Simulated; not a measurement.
The calculation used DFT PBE, scalar-relativistic, plane waves, PAW. All cells share a 420 eV cutoff and Γ-centred k meshes spaced at most about 0.3 Å⁻¹ (about 0.25 or finer for metals, 2π included). No spin polarisation.

Each guess is relaxed in cell and atoms at zero pressure, on a coarse mesh first where it starts far from rest and then on a converged one. The steps can't lower the symmetry of the start, but it can rise. Energies are static (0 K, no zero-point motion).

Two unrelaxed guesses for Sc3Cu:

A.

Space group P-6m2 (No. 187). a = 3.798 Å, b = 3.798 Å, c = 5.571 Å, α = 90.00°, β = 90.00°, γ = 120.00°
```tsv
atom	site	symmetry	x	y	z
Sc	2i	3m.	0.6667	0.3333	0.2058
Sc	1d	-6m2	0.3333	0.6667	0.5000
Cu	1a	-6m2	0.0000	0.0000	0.0000
```

B.

Space group Fm-3m (No. 225). a = 6.794 Å, b = 6.794 Å, c = 6.794 Å, α = 90.00°, β = 90.00°, γ = 90.00°
| atom | site | symmetry | x | y | z |
| --- | --- | --- | --- | --- | --- |
| Sc | 8c | -43m | 0.2500 | 0.7500 | 0.7500 |
| Sc | 4b | m-3m | 0.5000 | 0.0000 | 0.0000 |
| Cu | 4a | m-3m | 0.0000 | 0.0000 | 0.0000 |

Question: Which guess leads to the lower structure, and by how much?

Answer: A ends lower, by 99 meV/atom. A: P-6m2 at 17.4 Å³/atom → P-6m2 at 21.9 Å³/atom; B: Fm-3m at 19.6 Å³/atom → Fm-3m (BiF3 (D0_3) type) at 20.5 Å³/atom. Counting all near atoms (those within 1.25 times the shortest distance at each site; a plus sign parts nearer from farther groups; a slash parts the counts of unlike sites), the end of A has Sc 12/3+9, Cu 6+6 and the end of B has Sc 8+6, Cu 8+6. End of A. Conventional cell: a = 3.331 Å, c = 9.125 Å. Sc on a site of symmetry 3m has 3 Cu at 2.74 Å and 9 Sc at 3.25–3.33 Å; Sc on a site of symmetry -6m2 is surrounded by 12 Sc at 3.25–3.33 Å; Cu is surrounded by 6 Sc at 2.74 Å and 6 Cu at 3.33 Å. End of B. Conventional cell: a = 6.902 Å. Around Sc on a site of symmetry -43m lie 4 Cu at 2.99 Å, 4 Sc at 2.99 Å and 6 Sc at 3.45 Å; Sc on a site of symmetry m-3m is surrounded by 8 Sc at 2.99 Å and 6 Cu at 3.45 Å; Cu has 8 Sc at 2.99 Å and 6 Sc at 3.45 Å.

Ends held by symmetry can be saddle points.
